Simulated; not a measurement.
# ZnGeO3: the cell at several levels of theory

How does the equilibrium cell of ZnGeO3 built on the LiNbO3 prototype depend on the functional? It is relaxed with PBE and r2SCAN. This is a trial cell built on a prototype, not taken from a measured structure, and it needn't be the compound's ground state.

Code: an electronic-structure code. PAW datasets, plane waves, zero pressure. (Calculated; spin-unpolarised; the phase may be known or hypothetical.)

## 1. The structure to begin with

This is the cell as the run starts from it, not yet at rest; its lengths are not the crystal's.

It is trigonal, R3c (No. 161); conventional cell a = 4.652 Å, c = 12.552 Å, 7.84 Å³ an atom. Near Zn stand 6 O at 1.87–2.01 Å; near Ge stand 6 O at 1.70–1.93 Å; near O stand 2 Ge at 1.70–1.93 Å and 2 Zn at 1.87–2.01 Å.

Structure file:

```
Zn Ge O
1.0
     2.32578    1.34279    4.18394
    -2.32578    1.34279    4.18394
     0.00000   -2.68558    4.18394
Zn Ge O
2 2 6
Direct
  0.78300 0.78300 0.78300
  0.28300 0.28300 0.28300
  0.50000 0.50000 0.50000
  0.00000 0.00000 0.00000
  0.61100 0.21900 0.85900
  0.85900 0.61100 0.21900
  0.11100 0.35900 0.71900
  0.21900 0.85900 0.61100
  0.71900 0.11100 0.35900
  0.35900 0.71900 0.11100
```

## 2. Relaxation with PBE

File input.yaml:

```yaml
crystal:
  lattice:
    - [2.32577982, 1.3427896052, 4.1839425333]
    - [-2.32577982, 1.3427896052, 4.1839425333]
    - [0.0, -2.6855792103, 4.1839425333]
  atoms:
    - { symbol: Zn, position: [0.783, 0.783, 0.783] }
    - { symbol: Zn, position: [0.283, 0.283, 0.283] }
    - { symbol: Ge, position: [0.5, 0.5, 0.5] }
    - { symbol: Ge, position: [1.0, 1.0, 0.0] }
    - { symbol: O, position: [0.611, 0.219, 0.859] }
    - { symbol: O, position: [0.859, 0.611, 0.219] }
    - { symbol: O, position: [0.111, 0.359, 0.719] }
    - { symbol: O, position: [0.219, 0.859, 0.611] }
    - { symbol: O, position: [0.719, 0.111, 0.359] }
    - { symbol: O, position: [0.359, 0.719, 0.111] }
kpoints:
  mp_grid: { grid: [6, 6, 6] }
hamiltonian:
  xc: pbe
scf:
  occupations: { method: fermi_dirac, width: 0.02 }
relax:
  f_tol: 0.005
  cell: {}
```

The run is started by

```
> dft run input.yaml --threads 2 --pin off --max-ram 20275MiB --backend cpu --events-out ev --progress --plain --runs-dir out
```

Output:

```text
Engine: dft, x86_64-unknown-linux-gnu
Pseudopotentials: kind: paw
Pseudopotential: Zn, paw, valence charge 12, recommended cutoff 420 eV (normal), Zn.paw
Pseudopotential: Ge, paw, valence charge 14, recommended cutoff 420 eV (normal), Ge.paw
Pseudopotential: O, paw, valence charge 6, recommended cutoff 420 eV (normal), O.paw
Functional definition: PBE
  parameter kappa = 0.804
  parameter beta = 0.06672455060314922
  exchange = pbe_x(kappa = kappa, mu = beta*pi^2/3)
  correlation = pbe_c(beta = beta)
Crystal: 10 atoms, lattice volume = 78.400 Å³
Basis set: ecut = 420 eV, 1537 PW (Γ), exchange–correlation on 72×72×72 points (8 copies of the dense FFT grid, shifted against one another)
Bands: 54, of which v1, the nominal top of the filled ones, is band 44 counted from 1 (43 counted from 0)
Symmetry: 6 space group operations
Space group: R3c (ITA 161), of the structure as read, at distance tolerance 4.3e-5 Å
k-points: 32 of 216 (time reversal used)
Non-local potential: Zn, projectors of the file, l = 0: 2, l = 1: 2, l = 2: 3, l = 3: 1
Non-local potential: Ge, projectors of the file, l = 0: 2, l = 1: 2, l = 2: 3, l = 3: 1
Non-local potential: O, projectors of the file, l = 0: 2, l = 1: 2, l = 2: 1
PAW form: soft (Blöchl's): semilocal exchange-correlation on the pseudo side does not see the compensation charge
PAW one-centre angular grid: Zn, 590 points (default); XC on 64 Gauss nodes
PAW one-centre angular grid: Ge, 590 points (default); XC on 64 Gauss nodes
PAW one-centre angular grid: O, 110 points (default); XC on 64 Gauss nodes
Initial density: superposition of atomic densities (neutral atoms: chi_scale 0, normalization atom), corrected by the library's trained network
Initial wavefunctions: pseudopotential atomic-orbital guess
Functional: x = pbe(κ = 0.804, μ = 0.2195149727645171), c = pbe(β = 0.06672455060314922)
SCF iter   1: F=—  HF=-18627.323141 eV  |F-HF|=—  |Δ(HF+E_count)|=         —  Δρ=4.99e-3  dr2=1.32e-2  ethr=1.77e-3  ⟨swp⟩=6.1  Hψ=6781  notcnv=0  defer=10
preconditioner: auto → Resta (q_TF=auto, 2.781 Å⁻¹)  ε∞=4.6  [insulator: Δε(μ)=3.549 eV  Ē_g=20.778 eV  σ=0.020 eV  W_gap=1.00  n_scr=26 (ndim 8)  ℏωp=39.3 eV  f_vac=0.002  D(μ)=0.00/eV (n_scr^D=0)  ε∞_Penn≈4.6]
SCF iter   2: F=—  HF=-18627.322036 eV  |F-HF|=—  |Δ(HF+E_count)|=   1.10e-3  Δρ=1.72e-3  dr2=1.78e-3  ethr=1.50e-5  ⟨swp⟩=2.0  Hψ=3255  notcnv=0  defer=148
SCF iter   3: F=—  HF=-18627.321684 eV  |F-HF|=—  |Δ(HF+E_count)|=   3.52e-4  Δρ=1.21e-3  dr2=1.07e-3  ethr=2.03e-6  ⟨swp⟩=2.0  Hψ=2439  notcnv=0  defer=148
SCF iter   4: F=—  HF=-18627.321428 eV  |F-HF|=—  |Δ(HF+E_count)|=   2.56e-4  Δρ=2.09e-4  dr2=2.13e-5  ethr=1.21e-6  ⟨swp⟩=2.0  Hψ=2483  notcnv=0  defer=148
SCF iter   5: F=—  HF=-18627.321441 eV  |F-HF|=—  |Δ(HF+E_count)|=   1.23e-5  Δρ=6.27e-5  dr2=1.68e-6  ethr=2.43e-8  ⟨swp⟩=2.0  Hψ=2632  notcnv=0  defer=148
SCF iter   6: F=—  HF=-18627.321441 eV  |F-HF|=—  |Δ(HF+E_count)|=   5.41e-7  Δρ=2.31e-5  dr2=2.79e-7  ethr=1.91e-9  ⟨swp⟩=2.0  Hψ=2988  notcnv=0  defer=148
SCF iter   7: F=-18627.321441 eV  HF=-18627.321441 eV  |F-HF|=7.69e-9  |Δ(HF+E_count)|=   3.56e-7  Δρ=7.61e-6  dr2=2.88e-8  ethr=1.14e-10  ⟨swp⟩=4.0  Hψ=6081  notcnv=0
SCF 1 converged in 7 iterations: F = -18627.321441 eV  dr2 = 2.88e-8
relax step   1: F+E_penalty+E_count = -18627.32144091 eV  Δ(F+E_penalty+E_count) = +0.000e0 eV  max|allowed force component| = 3.136e0 eV/Å  Δτ_max = 0.0000 Å  P = +86.503 GPa  Ω = 78.400 Å³  (7 SCF iters, dr2 threshold 1.00e-7 eV, accepted)
Crystal: 10 atoms, lattice volume = 87.955 Å³
Basis set: ecut = 420 eV, 1713 PW (Γ), exchange–correlation on 72×72×72 points (8 copies of the dense FFT grid, shifted against one another)
Initial density: handed on by an earlier stage of this run
Initial wavefunctions: those handed on with the density
iter 1 solved again at ethr=6.30e-4 eV; its pass at ethr=3.10e-3 eV (dr2=5.55e-1 eV) is discarded
SCF iter   1: F=—  HF=-18631.032873 eV  |F-HF|=—  |Δ(HF+E_count)|=         —  Δρ=2.94e-2  dr2=5.55e-1  ethr=6.30e-4  ⟨swp⟩=1.8  Hψ=8494  notcnv=0
preconditioner: auto → Resta (q_TF=auto, 2.729 Å⁻¹)  ε∞=4.7  [insulator: Δε(μ)=2.159 eV  Ē_g=19.371 eV  σ=0.020 eV  W_gap=1.00  n_scr=26 (ndim 8)  ℏωp=37.1 eV  f_vac=0.014  D(μ)=0.00/eV (n_scr^D=0)  ε∞_Penn≈4.7]
SCF iter   2: F=—  HF=-18630.868161 eV  |F-HF|=—  |Δ(HF+E_count)|=   1.65e-1  Δρ=6.96e-3  dr2=3.49e-2  ethr=6.30e-4  ⟨swp⟩=2.1  Hψ=2968  notcnv=0
SCF iter   3: F=—  HF=-18630.867368 eV  |F-HF|=—  |Δ(HF+E_count)|=   7.94e-4  Δρ=3.66e-3  dr2=1.03e-2  ethr=3.97e-5  ⟨swp⟩=3.0  Hψ=3319  notcnv=0
SCF iter   4: F=—  HF=-18630.869483 eV  |F-HF|=—  |Δ(HF+E_count)|=   2.12e-3  Δρ=2.10e-3  dr2=2.16e-3  ethr=1.17e-5  ⟨swp⟩=2.0  Hψ=2865  notcnv=0
SCF iter   5: F=—  HF=-18630.868602 eV  |F-HF|=—  |Δ(HF+E_count)|=   8.80e-4  Δρ=4.39e-4  dr2=1.21e-4  ethr=2.46e-6  ⟨swp⟩=2.6  Hψ=3540  notcnv=0  defer=55
SCF iter   6: F=—  HF=-18630.868744 eV  |F-HF|=—  |Δ(HF+E_count)|=   1.42e-4  Δρ=2.08e-4  dr2=2.23e-5  ethr=1.38e-7  ⟨swp⟩=2.0  Hψ=3182  notcnv=0  defer=55
SCF iter   7: F=—  HF=-18630.868728 eV  |F-HF|=—  |Δ(HF+E_count)|=   1.61e-5  Δρ=5.40e-5  dr2=1.95e-6  ethr=2.53e-8  ⟨swp⟩=2.0  Hψ=3018  notcnv=0  defer=55
SCF iter   8: F=-18630.868730 eV  HF=-18630.868730 eV  |F-HF|=1.97e-7  |Δ(HF+E_count)|=   2.00e-6  Δρ=2.40e-5  dr2=4.11e-7  ethr=1.14e-9  ⟨swp⟩=4.3  Hψ=6112  notcnv=0
SCF 2 converged in 8 iterations: F = -18630.868730 eV  dr2 = 4.11e-7
relax step   2: F+E_penalty+E_count = -18630.86873004 eV  Δ(F+E_penalty+E_count) = -3.547e0 eV  max|allowed force component| = 1.516e0 eV/Å  Δτ_max = 0.0097 Å  P = +33.731 GPa  Ω = 87.955 Å³  energy of the carried Pulay correction = -6.281e-2 eV  (8 SCF iters, dr2 threshold 1.00e-6 eV, accepted)
Crystal: 10 atoms, lattice volume = 95.274 Å³
Basis set: ecut = 420 eV, 1887 PW (Γ), exchange–correlation on 72×72×72 points (8 copies of the dense FFT grid, shifted against one another)
iter 1 solved again at ethr=2.71e-4 eV; its pass at ethr=3.10e-3 eV (dr2=2.39e-1 eV) is discarded
SCF iter   1: F=—  HF=-18631.906441 eV  |F-HF|=—  |Δ(HF+E_count)|=         —  Δρ=1.86e-2  dr2=2.35e-1  ethr=2.71e-4  ⟨swp⟩=2.3  Hψ=8564  notcnv=0
preconditioner: auto → Resta (q_TF=auto, 2.692 Å⁻¹)  ε∞=4.7  [insulator: Δε(μ)=1.495 eV  Ē_g=18.567 eV  σ=0.020 eV  W_gap=1.00  n_scr=26 (ndim 8)  ℏωp=35.7 eV  f_vac=0.014  D(μ)=0.00/eV (n_scr^D=0)  ε∞_Penn≈4.7]
SCF iter   2: F=—  HF=-18631.838460 eV  |F-HF|=—  |Δ(HF+E_count)|=   6.80e-2  Δρ=5.00e-3  dr2=1.61e-2  ethr=2.68e-4  ⟨swp⟩=2.1  Hψ=2953  notcnv=0
SCF iter   3: F=—  HF=-18631.837414 eV  |F-HF|=—  |Δ(HF+E_count)|=   1.05e-3  Δρ=2.56e-3  dr2=5.28e-3  ethr=1.83e-5  ⟨swp⟩=2.9  Hψ=3128  notcnv=0
SCF iter   4: F=—  HF=-18631.838112 eV  |F-HF|=—  |Δ(HF+E_count)|=   6.99e-4  Δρ=1.29e-3  dr2=8.90e-4  ethr=5.99e-6  ⟨swp⟩=2.1  Hψ=2865  notcnv=0
SCF iter   5: F=—  HF=-18631.837917 eV  |F-HF|=—  |Δ(HF+E_count)|=   1.95e-4  Δρ=3.49e-4  dr2=8.38e-5  ethr=1.01e-6  ⟨swp⟩=3.0  Hψ=3626  notcnv=0
SCF iter   6: F=—  HF=-18631.837983 eV  |F-HF|=—  |Δ(HF+E_count)|=   6.62e-5  Δρ=1.47e-4  dr2=1.36e-5  ethr=9.53e-8  ⟨swp⟩=2.0  Hψ=3148  notcnv=0
SCF iter   7: F=—  HF=-18631.837977 eV  |F-HF|=—  |Δ(HF+E_count)|=   5.88e-6  Δρ=3.75e-5  dr2=1.34e-6  ethr=1.55e-8  ⟨swp⟩=2.0  Hψ=3119  notcnv=0
SCF iter   8: F=-18631.837979 eV  HF=-18631.837979 eV  |F-HF|=5.83e-8  |Δ(HF+E_count)|=   1.33e-6  Δρ=1.37e-5  dr2=1.55e-7  ethr=1.14e-9  ⟨swp⟩=4.2  Hψ=5978  notcnv=0
SCF 3 converged in 8 iterations: F = -18631.837979 eV  dr2 = 1.55e-7
relax step   3: F+E_penalty+E_count = -18631.83797880 eV  Δ(F+E_penalty+E_count) = -9.692e-1 eV  max|allowed force component| = 7.163e-1 eV/Å  Δτ_max = 0.0251 Å  P = +7.384 GPa  Ω = 95.274 Å³  energy of the carried Pulay correction = -1.063e-1 eV  (8 SCF iters, dr2 threshold 1.00e-6 eV, accepted)
[... from here on, the SCF cycles and remarks between the steps are left out ...]
relax step   4: F+E_penalty+E_count = -18631.95565256 eV  Δ(F+E_penalty+E_count) = -1.177e-1 eV  max|allowed force component| = 3.144e-1 eV/Å  Δτ_max = 0.1731 Å  P = -2.210 GPa  Ω = 97.647 Å³  energy of the carried Pulay correction = -1.196e-1 eV  (8 SCF iters, dr2 threshold 1.00e-6 eV, accepted)
relax step   5: F+E_penalty+E_count = -18631.92381507 eV  Δ(F+E_penalty+E_count) = +3.184e-2 eV  max|allowed force component| = 5.219e-1 eV/Å  Δτ_max = 0.0508 Å  P = +1.658 GPa  Ω = 96.689 Å³  energy of the carried Pulay correction = -1.143e-1 eV  (7 SCF iters, dr2 threshold 1.00e-6 eV, rejected (line search))
relax step   6: F+E_penalty+E_count = -18631.99349764 eV  Δ(F+E_penalty+E_count) = -3.785e-2 eV  max|allowed force component| = 9.014e-2 eV/Å  Δτ_max = 0.0245 Å  P = -0.512 GPa  Ω = 97.087 Å³  energy of the carried Pulay correction = -1.165e-1 eV  (11 SCF iters, accepted)
relax step   7: F+E_penalty+E_count = -18632.00349143 eV  Δ(F+E_penalty+E_count) = -9.994e-3 eV  max|allowed force component| = 7.783e-3 eV/Å  Δτ_max = 0.0425 Å  P = +0.171 GPa  Ω = 97.003 Å³  energy of the carried Pulay correction = -1.160e-1 eV  (6 SCF iters, dr2 threshold 1.00e-6 eV, accepted)
relax step   8: F+E_penalty+E_count = -18632.00317255 eV  Δ(F+E_penalty+E_count) = +3.189e-4 eV  max|allowed force component| = 3.121e-3 eV/Å  Δτ_max = 0.0009 Å  P = +0.004 GPa  Ω = 97.070 Å³  energy of the carried Pulay correction = -1.164e-1 eV  (4 SCF iters, dr2 threshold 9.42e-8 eV, accepted)
relax step   9: F+E_penalty+E_count = -18632.33615222 eV  Δ(F+E_penalty+E_count) = -3.330e-1 eV  max|allowed force component| = 2.511e-2 eV/Å  Δτ_max = 0.0000 Å  P = +4.464 GPa  Ω = 97.070 Å³  stress off target by 4.94e0 GPa  SCF on the basis re-selected at this cell (its energy is not comparable with the rows above)  (10 SCF iters)
relax step  10: F+E_penalty+E_count = -18632.35429832 eV  Δ(F+E_penalty+E_count) = -1.815e-2 eV  max|allowed force component| = 3.492e-2 eV/Å  Δτ_max = 0.0152 Å  P = +0.085 GPa  Ω = 99.220 Å³  energy of the carried Pulay correction = -1.234e-2 eV  (6 SCF iters, dr2 threshold 1.00e-6 eV, accepted)
relax step  11: F+E_penalty+E_count = -18632.35430715 eV  Δ(F+E_penalty+E_count) = -8.837e-6 eV  max|allowed force component| = 4.872e-3 eV/Å  Δτ_max = 0.0039 Å  P = -0.020 GPa  Ω = 99.275 Å³  energy of the carried Pulay correction = -1.268e-2 eV  (6 SCF iters, dr2 threshold 1.21e-7 eV, accepted)
relax step  12: F+E_penalty+E_count = -18632.36690246 eV  Δ(F+E_penalty+E_count) = -1.260e-2 eV  max|allowed force component| = 5.046e-3 eV/Å  Δτ_max = 0.0000 Å  P = +0.011 GPa  Ω = 99.275 Å³  stress off target by 1.45e-2 GPa  SCF on the basis re-selected at this cell (its energy is not comparable with the rows above)  (7 SCF iters)
relax step  13: F+E_penalty+E_count = -18632.36691117 eV  Δ(F+E_penalty+E_count) = -8.715e-6 eV  max|allowed force component| = 5.690e-4 eV/Å  Δτ_max = 0.0006 Å  P = +0.011 GPa  Ω = 99.275 Å³  (6 SCF iters, dr2 threshold 1.59e-9 eV, accepted)
iter 1 solved again at ethr=1.75e-8 eV; its pass at ethr=3.10e-3 eV (dr2=1.54e-5 eV) is discarded
SCF iter   1: F=—  HF=-18632.366902 eV  |F-HF|=—  |Δ(HF+E_count)|=         —  Δρ=5.72e-7  dr2=2.09e-10  ethr=1.75e-8  ⟨swp⟩=3.2  Hψ=11673  notcnv=0
eigensolver tolerance schedule: the retry pair's looser diagonalisation over-reported the residual by 73721.85 of it (diagonalisation noise at 0.72 of the residual, at the tolerance the schedule requests for it); recorded, not acted on — ethr = c·dr2/N_el stays at c = 1.0e-1
SCF iter   2: F=—  HF=-18632.366911 eV  |F-HF|=—  |Δ(HF+E_count)|=   8.96e-6  Δρ=2.65e-7  dr2=5.00e-11  ethr=1.00e-12  ⟨swp⟩=3.0  Hψ=4086  notcnv=0
iter 3 did not close the SCF: its close was put off for the readings that it lacked (scf_convergence_deferred on its scf_iter line)
SCF iter   3: F=-18632.366911 eV  HF=-18632.366911 eV  |F-HF|=3.64e-12  |Δ(HF+E_count)|=  1.46e-11  Δρ=1.57e-7  dr2=2.29e-11  ethr=1.00e-12  ⟨swp⟩=1.0  Hψ=1728  notcnv=0
iter 4 did not close the SCF: its close was put off for the readings that it lacked (scf_convergence_deferred on its scf_iter line)
SCF iter   4: F=-18632.366911 eV  HF=-18632.366911 eV  |F-HF|=3.64e-12  |Δ(HF+E_count)|=  1.09e-11  Δρ=5.89e-8  dr2=3.43e-12  ethr=1.00e-12  ⟨swp⟩=1.0  Hψ=1728  notcnv=0
iter 5 did not close the SCF: its close was put off for the readings that it lacked (scf_convergence_deferred on its scf_iter line)
SCF iter   5: F=-18632.366911 eV  HF=-18632.366911 eV  |F-HF|=0.00e0  |Δ(HF+E_count)|=  3.64e-12  Δρ=5.98e-8  dr2=1.62e-12  ethr=1.00e-12  ⟨swp⟩=1.0  Hψ=1728  notcnv=0
iter 6 did not close the SCF: its close was put off for the readings that it lacked (scf_convergence_deferred on its scf_iter line)
SCF iter   6: F=-18632.366911 eV  HF=-18632.366911 eV  |F-HF|=0.00e0  |Δ(HF+E_count)|=    0.00e0  Δρ=3.98e-8  dr2=7.47e-13  ethr=1.00e-12  ⟨swp⟩=1.0  Hψ=1728  notcnv=0
SCF iter   7: F=-18632.366911 eV  HF=-18632.366911 eV  |F-HF|=0.00e0  |Δ(HF+E_count)|=    0.00e0  Δρ=7.80e-9  dr2=3.16e-14  ethr=1.00e-12  ⟨swp⟩=2.0  Hψ=4038  notcnv=0
SCF 14 converged in 7 iterations: F = -18632.366911 eV  dr2 = 3.16e-14
relax step  14: F+E_penalty+E_count = -18632.36691117 eV  Δ(F+E_penalty+E_count) = -2.183e-11 eV  max|allowed force component| = 5.704e-4 eV/Å  Δτ_max = 0.0000 Å  P = +0.011 GPa  Ω = 99.275 Å³  stress off target by 1.35e-2 GPa  SCF on the basis re-selected at this cell (its energy is not comparable with the rows above)  (7 SCF iters)
basis re-selected at this cell: Δ(F+E_penalty+E_count) = -2.183e-11 eV, ΔP = +0.000 GPa vs the last step (what re-selecting the basis moved, of the pressure what is left beyond the Pulay correction that the steps carried, after the strain that the cell walked since its last selection, with what the two solves' SCF thresholds leave and, on support functions, any second-order correction that the steps lacked; it is no measure of the basis error at this ecutwfc). This SCF's stress stands 1.35e-2 GPa from its target on what of the cell is left free (relax.cell.stress_tol is 5.00e-2 GPa) and its largest allowed force component is 5.70e-4 eV/Å (relax.f_tol is 5.00e-3 eV/Å): within both
SCF converged after 7 iterations
Free energy (F): -18632.366911 eV
Harris-Foulkes:  -18632.366911 eV  (|F-HF|=0.00e0)
Internal energy: -18632.366911 eV  (E = F + TS)
E sigma→0 (E₀):  -18632.366911 eV
Fermi energy:    9.942191 eV
--- Per-component energies (eV) ---
  E_band       = -76.981535
  E_kinetic    = 1539.450006
  E_local      = -9040.377987  (includes V_loc(G=0)·N_el)
  E_nonlocal   = 2380.356112
  E_hartree    = 3757.236963
  E_xc         = -863.594474
  E_vxc        = -793.530543  (∫ρ·V_xc dr)
  E_paw        = -8670.306262  (= ΣΔE_a)
  E_vpaw       = -1677.368082  (= ΣTr[D̂ρ^β])
  E_aug_tail   = 0.015029  (compensation charges beyond the density's cutoff)
  E_ewald      = -7735.146298
  E_smearing   = -0.000000  (= −TS)
  E_closure    = 0.000000  (closes the sum)
  Σ components = -18632.366911   (vs F -18632.366911, Δ=0.00e0)
--- Forces (eV/Å), atoms counted from 1 ---
  atom   1  Zn    -0.00000000    -0.00000000    -0.00038393
  atom   2  Zn     0.00000000    -0.00000000    -0.00038393
  atom   3  Ge    -0.00000000     0.00000000     0.00015122
  atom   4  Ge     0.00000000     0.00000000     0.00015122
  atom   5  O      0.00057037    -0.00010528     0.00007757
  atom   6  O     -0.00019401     0.00054659     0.00007757
  atom   7  O      0.00019401     0.00054659     0.00007757
  atom   8  O     -0.00037636    -0.00044131     0.00007757
  atom   9  O     -0.00057037    -0.00010528     0.00007757
  atom  10  O      0.00037636    -0.00044131     0.00007757
  max |Σ_I F_I| component: 1.19e-8 eV/Å
--- Stress (GPa, compression-positive) ---
        0.009070       0.000000       0.000000
        0.000000       0.009070       0.000000
       -0.000000       0.000000       0.013536
  P = ⅓ Tr σ = 0.0106 GPa (0.106 kbar)
--- Relaxed structure (11 steps of the walk, 10 accepted, 3 SCFs on fresh bases) ---
  F+E_penalty+E_count = -18632.36691117 eV   max|allowed force component| = 5.704e-4 eV/Å   (the final SCF, on the basis selected at the relaxed cell)
  cell:  # Å, volume = 99.2752 Å³
    - [2.544865636083006, 1.469278860061579, 4.425072059770722]
    - [-2.544865636083006, 1.469278860061579, 4.425072059770722]
    - [-1.8724171085258316e-17, -2.9385577200702766, 4.42507205978828]
  atoms:
    - { symbol: Zn, position: [0.7731313531669876, 0.7731313531669876, 0.7731313531669874] }
    - { symbol: Zn, position: [0.27313135316698756, 0.27313135316698756, 0.2731313531669875] }
    - { symbol: Ge, position: [0.49618072759263954, 0.49618072759263954, 0.4961807275926394] }
    - { symbol: Ge, position: [0.9961807275926393, 0.9961807275926393, -0.0038192724073607964] }
    - { symbol: O, position: [0.6204295028843065, 0.22127608776149243, 0.8609823285945744] }
    - { symbol: O, position: [0.8609823285945745, 0.6204295028843065, 0.22127608776149216] }
    - { symbol: O, position: [0.12042950288430654, 0.36098232859457446, 0.7212760877614921] }
    - { symbol: O, position: [0.22127608776149232, 0.8609823285945744, 0.6204295028843064] }
    - { symbol: O, position: [0.7212760877614923, 0.12042950288430648, 0.36098232859457446] }
    - { symbol: O, position: [0.36098232859457435, 0.7212760877614923, 0.12042950288430637] }
```

Wall time 77 s (2 threads of AMD EPYC 7R13 (Zen 3), shared host); peak memory 0.67 GiB.

The steps:

```
step  energy change (meV/atom)  largest force (eV/Å)  pressure (GPa)  volume (Å³/atom)
   1                       0.0                3.1355           86.50             7.840
   2                    -354.7                1.5160           33.73             8.796
   3                    -451.7                0.7163            7.38             9.527
   4                    -463.4                0.3144           -2.21             9.765
  5*                    -460.2                0.5219            1.66             9.669
   6                    -467.2                0.0901           -0.51             9.709
   7                    -468.2                0.0078            0.17             9.700
   8                    -468.2                0.0031            0.00             9.707
   9                    -501.5                0.0251            4.46             9.707
  10                    -503.3                0.0349            0.09             9.922
  11                    -503.3                0.0049           -0.02             9.928
  12                    -504.5                0.0050            0.01             9.928
  13                    -504.5                0.0006            0.01             9.928
  14                    -504.5                0.0006            0.01             9.928
```

A star marks a trial step that the optimiser took back.

Steps 9, 12 solve the same cell on a plane-wave basis chosen anew, so the energy can jump there without a move.

The table lists every geometry solved, with passes on a fresh basis, whose energies don't compare exactly with the rows above.

```
                       before   after    change
                a (Å)   4.652   5.090   +9.42 %
                c (Å)  12.552  13.275   +5.76 %
     volume (Å³/atom)   7.840   9.928  +26.63 %
shortest distance (Å)   1.697   1.898  +11.88 %
          space group     R3c     R3c      same
```

(Continued in part 2 of 2.)
